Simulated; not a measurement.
**Trial structures of Zr3W: starts and ends**

These are results of an electronic-structure code, DFT PBE, scalar-relativistic, plane waves, PAW, not measurements. All cells share a 420 eV cutoff and Γ-centred k meshes spaced about 0.3 Å⁻¹ or finer (0.25 for metals, 2π included). No spin polarisation in the final relaxations.

Each guess was relaxed in cell and atoms at zero pressure, within the symmetry of its start. All energies are static (0 K, no zero-point motion). Coordination counts all near atoms (those within 1.25 times the shortest distance at each site; a plus sign parts nearer from farther groups; a slash parts the counts of unlike sites).

| guess | made from | start group | V start (Å³/atom) | end group | V end (Å³/atom) | coordination at the end | gap on mesh (eV) | E over the lowest end (meV/atom) |
| --- | --- | --- | --- | --- | --- | --- | --- | --- |
| 1 | HoCd3 type | Cmcm | 16.2 | Cmcm | 20.8 | Zr 13/14, W 12 | 0 | 0 |
| 2 | Nb3Au type | Cmmm | 17.8 | Cmmm | 20.9 | Zr 12/10+4, W 8+6 | 0 | 3 |
| 3 | Ag3Sb type | Pmm2 | 14.0 | ? | ? | ? | ? | ? |
| 4 | Nb3Ga type | Pm-3n | 17.5 | Pm-3n (A15) | 20.7 | Zr 2+12, W 12 | 0 | 69 |
| 5 | random cell | R-3m | 19.7 | Fm-3m (BiF3 (D0_3)) | 20.5 | Zr 8+6, W 8+6 | 0 | 26 |

Guess 3 as it starts:

```
Zr W
1.0
     2.71115    0.00000    0.00000
     0.00000    4.37048    0.00000
     0.00000    0.00000    4.73771
Zr W
3 1
Direct
  0.50000 0.00000 0.50000
  0.00000 0.50000 0.35000
  0.50000 0.50000 0.83000
  0.00000 0.00000 0.00000
```

Q: Predict the end of this guess and its energy over the lowest end.

A: It ends in space group Pmm2 (No. 25), with a = 3.518 Å, b = 4.785 Å, c = 4.937 Å, 20.8 Å³/atom and no gap. It lies 39 meV/atom over the lowest end, above guess 5 and below guess 4. Counting all near atoms, this end has Zr 10+2/14, W 10+2 and the lowest (guess 1) has Zr 13/14, W 12.

```cif
data_structure
_symmetry_space_group_name_H-M 'P 1'
_symmetry_Int_Tables_number 1
_cell_length_a 3.5181
_cell_length_b 4.7845
_cell_length_c 4.9371
_cell_angle_alpha 90.000
_cell_angle_beta 90.000
_cell_angle_gamma 90.000
_cell_volume 83.10
loop_
_atom_site_label
_atom_site_type_symbol
_atom_site_fract_x
_atom_site_fract_y
_atom_site_fract_z
_atom_site_occupancy
Zr1 Zr 0.50000 0.00000 0.44217 1
Zr2 Zr 0.00000 0.50000 0.37347 1
Zr3 Zr 0.50000 0.50000 0.89833 1
W1 W 0.00000 0.00000 0.96602 1
```

The zero of energy is the elements' standard structures at the same level; no fitted shifts are applied.

Q: Is the lowest end bound against the elements?

A: No: its formation energy is +0.15 eV/atom. The separate elements lie lower, so it is unstable against them.

The k mesh leaves some 4 meV/atom of noise in the energy of each metallic cell. Spin–orbit coupling, which can matter for W, is left out. With atoms moved at random, Cmcm came back. Without a clear test, and held by symmetry: Cmmm, Fm-3m, Pmm2 and Pm-3n. A lower structure may well exist outside this small set. Some types were kept out of the candidates beforehand, so the set may lack a known form.

Run times: 10 of the runs behind this (PBE cell relaxation; inputs of 4 to 8 atoms) needed 31 s to 11 min of wall time each (median 2.5 min), on one thread of Intel Xeon at 2.5 GHz (Skylake/Cascade Lake). Launch command: `dft run input.yaml --threads 1 --pin off --max-ram 2560MiB --backend cpu --events-out ev --progress --plain --runs-dir out`. The hosts were shared, and the program was a development build.
